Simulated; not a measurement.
input.yaml

```yaml
crystal:
  lattice:
    - [3.7698255262, 0.0, 0.0]
    - [-1.8849127631, 3.2647646735, 0.0]
    - [0.0, 0.0, 12.4879613869]
  atoms:
    - { symbol: Nd, position: [1.0, 1.0, 1.0], spin: 3.571 }
    - { symbol: Nd, position: [1.0, 1.0, 0.5], spin: 3.571 }
    - { symbol: Nd, position: [0.3333333333, 0.6666666667, 0.75], spin: -3.58 }
    - { symbol: Nd, position: [0.6666666667, 0.3333333333, 0.25], spin: -3.58 }
hamiltonian:
  xc: blyp
  pseudopotentials:
    kind: paw
    paw:
      Nd: "pseudopotentials/Nd.paw"
basis:
  ecutwfc: 420
  fft_grid_basis: typed
kpoints:
  mp_grid: { grid: [13, 13, 4], shift: [0, 0, 0] }
magnetization:
  spin_polarized: true
scf:
  occupations: { method: fermi_dirac, width: 0.05 }
```

Terminal output

```
band count auto-derived: 59 (N_el = 56.0; filled up to band 28; 43 by the electrons, moments and atoms)
Engine: dft, x86_64-unknown-linux-gnu
Pseudopotentials: kind: paw
Pseudopotential: Nd, paw, valence charge 14, recommended cutoff 420 eV (normal) 
Functional definition: BLYP
  parameter beta = 0.0042
  parameter a = 0.04918
  parameter b = 0.132
  parameter c = 0.2533
  parameter d = 0.349
  exchange = b88_x(beta = beta)
  correlation = lyp_c(a = a, b = b, c = c, d = d)
Crystal: 4 atoms, lattice volume = 153.697 Å³
Basis set: ecut = 420 eV, 3041 PW (Γ), exchange–correlation on 54×54×180 points (8 copies of the dense FFT grid, shifted against one another)
Bands: 59, of which v1, the nominal top of the filled ones, is band 28 counted from 1 (27 counted from 0)
Symmetry: 24 space group operations
Space group: P63/mmc (ITA 194), of the structure as read, at distance tolerance 5.4e-5 Å
Magnetic group: BNS 194.263 (UNI 1493), of the structure as read, at distance tolerance 5.4e-5 Å
k-points: 63 of 676
Non-local potential: Nd, projectors of the file, l = 0: 3, l = 1: 2, l = 2: 2, l = 3: 3
PAW form: soft (Blöchl's): semilocal exchange-correlation on the pseudo side does not see the compensation charge
PAW frozen core: Nd, regenerated for the run's functional, and the local potential with it (the file was generated under x = pbe(κ = 0.804, μ = 0.2195149727645171), c = pbe(β = 0.06672455060314922))
PAW one-centre angular grid: Nd, 590 points (default); XC on 64 Gauss nodes
Initial density: superposition of atomic densities (chi_scale 0.1, normalization cell)
Starting moments: Σ|m| = 14.302 μB on 4 of 4 sites
Initial wavefunctions: pseudopotential atomic-orbital guess
Functional: x = b88, c = lyp
iter 1 solved again at ethr=7.88e-5 eV; its pass at ethr=3.10e-3 eV (dr2=4.41e-2 eV) is discarded
SCF iter   1: F=—  HF=-29398.236634 eV  |F-HF|=—  |Δ(HF+E_count)|=         —  Δρ=5.10e-2 (↑5.10e-2 ↓5.10e-2)  dr2=4.34e-2  dr2_m=3.64e0  M=-0.029 μB ∫|m|=14.179 μB  β_m=0.30  ethr=7.88e-5  ⟨swp⟩=3.2  Hψ=33806  notcnv=0
...
SCF iter  12: F=—  HF=-29403.823912 eV  |F-HF|=—  |Δ(HF+E_count)|=   5.84e-2  Δρ=1.03e-2 (↑1.03e-2 ↓9.17e-3)  dr2=5.40e-1  dr2_m=6.50e-2  M=-0.387 μB ∫|m|=14.984 μB  ethr=1.79e-6  ⟨swp⟩=1.2  Hψ=73680  notcnv=0
SCF iter  13: F=—  HF=-29403.812919 eV  |F-HF|=—  |Δ(HF+E_count)|=   1.10e-2  Δρ=4.05e-4 (↑4.05e-4 ↓3.98e-4)  dr2=1.81e-3  dr2_m=7.90e-5  M=0.003 μB ∫|m|=15.007 μB  ethr=1.79e-6  ⟨swp⟩=1.0  Hψ=63980  notcnv=0
SCF iter  14: F=—  HF=-29403.827196 eV  |F-HF|=—  |Δ(HF+E_count)|=   1.43e-2  Δρ=6.12e-4 (↑6.12e-4 ↓4.23e-4)  dr2=1.04e-3  dr2_m=1.79e-4  M=-0.006 μB ∫|m|=15.000 μB  ethr=1.79e-6  ⟨swp⟩=1.2  Hψ=64627  notcnv=0
SCF iter  15: F=—  HF=-29403.827220 eV  |F-HF|=—  |Δ(HF+E_count)|=   2.33e-5  Δρ=1.52e-4 (↑9.22e-5 ↓1.52e-4)  dr2=4.55e-5  dr2_m=1.05e-5  M=0.009 μB ∫|m|=15.007 μB  ethr=1.79e-6  ⟨swp⟩=1.0  Hψ=46245  notcnv=0
SCF iter  16: F=—  HF=-29403.827539 eV  |F-HF|=—  |Δ(HF+E_count)|=   3.19e-4  Δρ=2.81e-5 (↑2.46e-5 ↓2.81e-5)  dr2=1.54e-6  dr2_m=4.70e-7  M=0.011 μB ∫|m|=15.006 μB  ethr=1.73e-7  ⟨swp⟩=1.0  Hψ=55841  notcnv=0
SCF iter  17: F=—  HF=-29403.827553 eV  |F-HF|=—  |Δ(HF+E_count)|=   1.46e-5  Δρ=2.28e-5 (↑2.28e-5 ↓1.49e-5)  dr2=1.83e-6  dr2_m=2.27e-7  M=0.011 μB ∫|m|=15.006 μB  ethr=6.10e-9  ⟨swp⟩=1.2  Hψ=56653  notcnv=0
SCF iter  18: F=—  HF=-29403.827553 eV  |F-HF|=—  |Δ(HF+E_count)|=   3.63e-9  Δρ=4.29e-6 (↑4.29e-6 ↓3.66e-6)  dr2=6.70e-8  dr2_m=9.32e-9  M=0.012 μB ∫|m|=15.006 μB  ethr=1.79e-10  ⟨swp⟩=2.1  Hψ=52299  notcnv=0
SCF iter  19: F=-29403.827554 eV  HF=-29403.827554 eV  |F-HF|=4.55e-9  |Δ(HF+E_count)|=   7.59e-7  Δρ=2.21e-6 (↑9.99e-7 ↓2.21e-6)  dr2=9.25e-9  dr2_m=2.06e-9  M=0.012 μB ∫|m|=15.006 μB  ethr=1.79e-10  ⟨swp⟩=1.2  Hψ=57474  notcnv=0
SCF iter  20: F=-29403.827554 eV  HF=-29403.827554 eV  |F-HF|=4.74e-9  |Δ(HF+E_count)|=  1.46e-10  Δρ=2.22e-6 (↑1.01e-6 ↓2.22e-6)  dr2=9.42e-9  dr2_m=2.06e-9  M=0.012 μB ∫|m|=15.006 μB  ethr=1.65e-11  ⟨swp⟩=1.7  Hψ=69019  notcnv=0
SCF 7 converged in 20 iterations: F = -29403.827554 eV  dr2 = 9.42e-9
iter 1 solved again at ethr=1.72e-11 eV; its pass at ethr=3.10e-3 eV (dr2=9.62e-9 eV) is discarded
SCF iter   1: F=—  HF=-29403.827554 eV  |F-HF|=—  |Δ(HF+E_count)|=         —  Δρ=2.22e-6 (↑1.01e-6 ↓2.22e-6)  dr2=9.49e-9  dr2_m=2.06e-9  M=0.012 μB ∫|m|=15.006 μB  β_m=0.30  ethr=1.72e-11  ⟨swp⟩=2.8  Hψ=77596  notcnv=0  defer=25
spin=Collinear: Kerker preconditioning applied to the charge; magnetization (m = ρ↑ − ρ↓) channel mixes plain (no charge-response kernel on spin).
iter 2 met the thresholds in force, and the SCF goes on: an eigenvalue changes by 0.80 meV, over its tolerance of 0.50 meV (output.eigenvalues, Limitations)
SCF iter   2: F=-29403.827554 eV  HF=-29403.827554 eV  |F-HF|=4.98e-8  |Δ(HF+E_count)|=   2.46e-9  Δρ=4.12e-6 (↑3.12e-6 ↓4.12e-6)  dr2=5.00e-8  dr2_m=9.88e-9  M=0.011 μB ∫|m|=15.006 μB  β_m=0.23  ethr=1.69e-11  ⟨swp⟩=8.8  Hψ=79767  notcnv=0  recentre
iter 3 met the thresholds in force, and the SCF goes on: an eigenvalue changes by 0.63 meV, over its tolerance of 0.50 meV (output.eigenvalues, Limitations)
SCF iter   3: F=-29403.827554 eV  HF=-29403.827554 eV  |F-HF|=3.57e-8  |Δ(HF+E_count)|=  3.38e-10  Δρ=2.95e-6 (↑2.62e-6 ↓2.95e-6)  dr2=3.88e-8  dr2_m=5.30e-9  M=0.012 μB ∫|m|=15.006 μB  β_m=1.00  ethr=1.69e-11  ⟨swp⟩=1.1  Hψ=47470  notcnv=0
Mixer restart at iter 3: flushing history
SCF iter   4: F=-29403.827487 eV  HF=-29403.827556 eV  |F-HF|=6.88e-5  |Δ(HF+E_count)|=   1.58e-6  Δρ=1.16e-4 (↑1.11e-4 ↓1.16e-4)  dr2=6.76e-5  dr2_m=8.80e-6  M=0.007 μB ∫|m|=15.006 μB  β_m=1.00  ethr=1.69e-11  ⟨swp⟩=3.2  Hψ=39508  notcnv=0  κ⁻¹=1.0e0(r=1)
SCF iter   5: F=-29403.827554 eV  HF=-29403.827554 eV  |F-HF|=3.54e-9  |Δ(HF+E_count)|=   1.57e-6  Δρ=9.31e-7 (↑5.28e-7 ↓9.31e-7)  dr2=5.81e-9  dr2_m=2.45e-10  M=0.012 μB ∫|m|=15.006 μB  ethr=1.69e-11  ⟨swp⟩=1.1  Hψ=63011  notcnv=0
SCF 8 converged in 5 iterations: F = -29403.827554 eV  dr2 = 5.81e-9
iter 1 solved again at ethr=1.39e-10 eV; its pass at ethr=1.79e-6 eV (dr2=7.78e-8 eV) is discarded
SCF iter   1: F=—  HF=-29403.553249 eV  |F-HF|=—  |Δ(HF+E_count)|=         —  Δρ=1.92e-6 (↑1.01e-6 ↓1.92e-6)  dr2=1.04e-8  dr2_m=1.64e-9  M=0.013 μB ∫|m|=14.984 μB  ethr=1.39e-10  ⟨swp⟩=1.3  Hψ=168139  notcnv=0
spin=Collinear: Kerker preconditioning applied to the charge; magnetization (m = ρ↑ − ρ↓) channel mixes plain (no charge-response kernel on spin).
```

The run was cut off at its time limit.

The f occupation was not exhaustively searched.

Run time: the run behind this (4 atoms in its input) was stopped at its time limit after 47 min of wall time on 4 threads (processor not recorded). The program was a development build.
